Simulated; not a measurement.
**CrSi6Mo2: phonons across the zone**

All numbers below come from DFT PBE, scalar-relativistic, plane waves, PAW. Settings: 420 eV plane-wave cutoff, Γ-centred 10×10×6 mesh, Gaussian smearing of 0.01 eV. No spin polarisation. Phonons by linear response, acoustic sum rule imposed.

The cell, relaxed at this level:
```xyz
9
Lattice="2.2690 -3.9665 0.0000 2.2690 3.9665 0.0000 0.0000 0.0000 6.5239" Properties=species:S:1:pos:R:3 pbc="T T T"
Cr    2.2690    0.0000    0.0000
Si    2.2690    2.6805    0.0000
Si    1.1357   -0.6413    4.3858
Si    3.4023   -0.6413    2.1381
Si    2.2690   -2.6805    0.0000
Si    3.4023    0.6413    4.3858
Si    1.1357    0.6413    2.1381
Mo    1.1345   -1.9833    2.1638
Mo    1.1345    1.9833    4.3601
```

It was reached by relaxing an invented guess, and it needn't be the stable form of this composition. The q mesh is coarse, so values between its points are rough.

Force constants from linear response on a 2×2×1 q mesh.

Path: Γ–Y–C0 | SIGMA0–Γ–Z–A0 | E0–T–Y | Γ–S–R–Z–T. Only the points of the 2×2×1 mesh were computed; the rest is interpolation, which is rough on so few points. On the mesh no mode is imaginary. Distance along the path (Å⁻¹), then the branches (cm⁻¹, negative for imaginary):
```
0.000  0 0 0 185 204 207 219 241 250 252 257 269 271 291 298 299 325 339 340 344 360 390 391 394 399 410 444
0.198  40 64 84 186 206 211 217 237 248 252 264 265 275 293 295 298 322 334 341 346 359 384 387 394 405 412 444
0.396  91 114 142 193 207 208 223 241 243 248 263 269 283 284 291 310 312 322 331 358 359 376 378 394 415 418 443
0.594  134 154 156 194 202 223 225 242 245 258 264 265 280 282 283 297 307 311 336 342 359 370 388 400 421 426 444
0.792  157 158 169 186 200 216 244 248 254 255 256 272 274 280 285 286 301 304 333 342 358 369 384 411 422 430 446
0.908  152 164 170 188 200 217 242 250 253 254 257 266 271 280 286 292 299 306 336 342 358 369 382 407 427 427 448
1.025  148 171 172 189 204 220 241 248 253 254 256 260 267 279 288 295 298 312 341 344 357 367 376 402 422 434 453
1.141  148 175 176 186 211 225 240 242 247 254 256 261 262 280 289 290 302 319 344 346 355 366 370 399 418 440 456
1.258  150 178 180 182 212 231 236 240 242 255 256 258 261 284 285 293 304 326 338 349 354 364 372 398 414 445 458
1.373  151 168 184 184 205 234 234 238 240 251 256 259 263 282 286 293 306 328 332 353 355 361 380 398 409 448 457
1.602  127 136 182 195 202 223 228 233 237 248 259 263 278 279 282 290 310 317 342 358 359 367 391 395 398 448 450
1.832  78 91 128 197 212 216 222 232 237 245 264 270 274 281 284 298 318 321 347 361 362 377 380 394 400 432 447
2.062  20 36 45 187 205 208 221 237 247 252 259 269 272 289 295 299 323 335 344 346 361 390 390 390 399 415 444
2.237  15 17 25 183 200 207 218 243 251 252 258 270 271 291 298 299 325 336 342 343 360 387 393 395 398 409 445
2.357  46 48 74 172 185 199 220 245 250 255 261 272 276 290 300 300 320 331 336 346 360 382 395 396 398 406 452
2.478  76 79 121 154 164 189 221 228 258 260 269 275 283 289 299 302 315 328 329 349 358 377 393 396 398 408 460
2.598  103 106 133 140 163 182 202 222 261 263 277 278 285 291 292 300 316 320 331 349 358 374 391 396 398 410 464
2.773  113 113 127 136 182 183 195 223 261 264 274 279 280 290 294 301 315 319 335 348 356 373 392 396 398 410 464
3.003  111 126 141 157 185 209 214 235 253 254 265 269 273 280 299 301 311 323 346 348 353 373 398 398 405 409 458
3.232  133 147 165 182 187 203 224 226 236 259 264 266 273 283 288 302 317 326 331 358 364 380 390 401 413 418 448
3.462  159 168 180 184 189 192 214 226 227 253 258 259 282 292 302 309 314 316 344 357 360 380 391 402 413 428 440
3.577  154 173 179 184 194 200 212 224 224 253 255 259 282 294 303 310 312 321 350 353 355 377 394 402 410 430 438
3.693  144 174 180 187 201 204 215 224 224 246 256 262 279 294 299 310 312 330 340 356 358 376 393 402 406 430 437
3.810  134 176 182 189 204 204 217 228 230 238 251 264 277 290 294 308 316 332 340 354 361 380 392 401 402 430 437
3.926  128 176 187 188 204 210 218 229 233 235 246 264 275 287 291 303 321 329 346 349 363 386 393 399 399 428 438
4.043  126 176 188 190 206 216 218 225 232 233 247 264 274 286 291 301 321 336 338 354 361 390 396 397 397 428 438
4.163  128 178 182 194 202 213 222 223 234 240 251 264 274 283 290 300 320 333 333 356 363 379 389 402 405 431 437
4.284  136 169 184 192 199 214 223 232 239 251 259 265 275 278 287 297 315 322 331 358 360 368 385 407 413 434 438
4.404  148 160 180 186 199 216 236 238 248 257 263 269 275 276 285 291 307 309 332 347 359 369 384 410 419 432 444
4.524  157 158 169 186 200 216 244 248 254 255 256 272 274 280 285 286 301 304 333 342 358 369 384 411 422 430 446
4.624  15 33 40 186 205 208 220 238 249 252 259 270 271 290 296 299 324 337 342 345 361 389 390 392 399 413 444
4.823  68 84 115 192 211 214 221 234 238 253 264 270 272 284 288 299 316 329 347 350 364 381 383 391 399 426 447
5.023  115 129 171 198 200 216 225 231 245 257 262 269 272 281 283 297 311 318 345 349 370 374 378 386 398 440 453
5.222  148 163 186 192 200 208 229 241 246 256 263 269 273 276 288 298 303 308 340 345 364 375 379 383 399 448 459
5.382  155 170 183 190 199 209 230 240 247 254 262 268 274 275 291 300 303 307 339 345 360 377 380 383 399 449 459
5.502  158 166 178 190 201 213 226 232 238 253 261 267 275 275 295 298 310 322 334 350 352 378 385 390 398 444 456
5.623  159 163 176 189 201 206 222 226 242 246 258 267 276 280 294 299 314 327 338 341 363 377 390 398 400 435 451
5.743  155 166 177 187 188 212 223 224 241 246 253 268 277 287 291 300 314 325 336 346 371 377 392 400 409 425 446
5.903  148 162 176 186 190 210 220 230 240 248 254 268 276 287 290 301 313 325 336 348 372 376 392 401 410 422 446
6.103  125 143 162 172 188 215 228 236 246 249 262 265 276 279 289 305 310 327 338 349 365 373 388 401 406 417 453
6.302  113 126 138 149 185 209 211 231 255 258 262 270 276 286 297 304 309 326 342 350 352 372 391 400 402 410 460
6.501  113 114 127 134 181 182 194 223 261 264 275 280 281 290 294 300 316 319 334 348 357 373 391 396 398 410 464
6.700  116 116 128 129 182 183 193 222 260 262 276 281 284 288 294 300 317 320 333 349 357 373 389 396 399 409 464
6.898  105 137 144 152 184 207 216 227 246 254 267 272 276 286 293 314 319 326 343 345 362 366 389 392 396 411 459
7.096  104 158 173 180 189 210 229 237 241 242 257 264 265 284 287 318 328 331 333 360 367 369 382 396 397 416 451
7.294  121 180 182 190 204 207 226 229 230 237 249 264 270 285 290 304 323 335 337 355 362 387 392 397 399 425 440
```

The PBE phonon run behind this needed 23 min of wall time on 4 threads of Arm Neoverse V1, with a peak memory of 3.5 GiB. Command: `dft run input.yaml --threads 4 --pin off --max-ram 8192MiB --backend cpu --events-out ev --progress --plain --runs-dir out`. The host was shared, so the time is rough. The program was a development build.
